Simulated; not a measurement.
Relaxing MgO2

These are results of an electronic-structure code, DFT PBE, scalar-relativistic, plane waves, PAW, not measurements. Cutoff 420 eV, Γ-centred k mesh, Gaussian smearing, collinear spin, first started from parallel moments.

MgO2 was placed on the anti-cuprite structure type (Pn-3m, No. 224), with Mg in place of O, O in place of Cu, at a guessed volume.

```yaml
crystal:
  lattice:
    - [4.04783, 0.00000, 0.00000]
    - [0.00000, 4.04783, 0.00000]
    - [0.00000, 0.00000, 4.04783]
  atoms:
    - { symbol: Mg, position: [0.00000, 0.00000, 0.00000] }
    - { symbol: Mg, position: [0.50000, 0.50000, 0.50000] }
    - { symbol: O, position: [0.25000, 0.25000, 0.25000] }
    - { symbol: O, position: [0.25000, 0.75000, 0.75000] }
    - { symbol: O, position: [0.75000, 0.75000, 0.25000] }
    - { symbol: O, position: [0.75000, 0.25000, 0.75000] }
```

Cell and atoms relax at zero pressure; the relaxation can't lower the symmetry of the start. After a coarse first stage the cell is made exact in the group found at 0.06 Å.

Energies over the elements count from the elements' standard structures at the same level (O₂ as a molecule), with no empirical corrections.

(1) What does it relax into?

(2) What are its volume, energy, gap and moment?

Results:

(1) It keeps Pn-3m (No. 224). The result has the cuprite structure. Conventional cell: a = 4.495 Å. Mg has 4 O at 1.95 Å; O is coordinated by 2 Mg at 1.95 Å.

```
Mg O
1.0
     4.49493    0.00000    0.00000
     0.00000    4.49493    0.00000
     0.00000    0.00000    4.49493
Mg O
2 4
Direct
  0.00000 0.00000 0.00000
  0.50000 0.50000 0.50000
  0.25000 0.25000 0.25000
  0.25000 0.75000 0.75000
  0.75000 0.75000 0.25000
  0.75000 0.25000 0.75000
```

(2) The volume per atom is 15.14 Å³. The density is 2.06 g/cm³. The energy over the elements is -0.83 eV/atom and the gap on the 8×8×8 mesh is 0 eV (a metal). The net moment per atom is 0.67 μB and the largest site moment is 0.87 μB.

The final run used a 8×8×8 mesh on its 6-atom cell and 0.10 eV smearing. For metals, differences of a few meV/atom aren't resolved. A later test with randomly moved atoms lowered the energy by 182 meV/atom on a coarse mesh, so it isn't stable against such moves and is likely a saddle point held by symmetry.

Cost: 5 runs of about 23 core-minutes in all, on Arm Neoverse V2 (shared hosts).